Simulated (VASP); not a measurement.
CeO:

```
Ce O
1.0
     2.88810    0.00000    0.00000
     0.00000    2.88810    0.00000
     0.00000    0.00000    2.88810
Ce O
1 1
Cartesian
  0.0000 0.0000 0.0000
  1.4440 1.4440 1.4440
```

The cell comes from a database or a generator and needn't be the stable form of this composition.

Base run:

* Program: VASP 6.6.1
* Functional: LDA
* Potentials or basis: VASP PAW LDA potentials, release 64 (Ce, O)
* Cutoff: 520 eV
* k mesh: 7 × 7 × 7
* Occupations: gaussian, width 0.05 eV
* Spin: collinear spin, ferromagnetic start
* Starting moments: [1.0, 0.0] μB
* Hubbard terms: Ce f U = 3 eV

Its results: pressure 36.2 GPa; site moments Ce +0.96; O -0.01 μB.

Problem. The run is repeated on the same cell with these changes: further incar settings from ALGO = Normal; EDIFF = 1e-06; NBANDS = 20 to ALGO = Fast; EDIFF = 1e-07; fixed moment from none to 2 μB. What comes out?

Solution. Pressure 47.0 GPa; site moments Ce +1.85; O -0.02 μB.

Caveats: the magnetic or orbital state may not be the lowest; the pressure on the cell as given is tens of GPa; the total moment is fixed, so each spin has its own Fermi level (some runs).

Run times: of two timed runs behind this (LDA+U single point; inputs of 2 atoms), the shorter took 19 s of wall time and the longer 34 s, on one MPI rank of AMD EPYC 9R45 (Zen 5). Launch command: `mpirun -np 1 vasp_std > vasp.out`. The hosts were shared, so the times are rough.
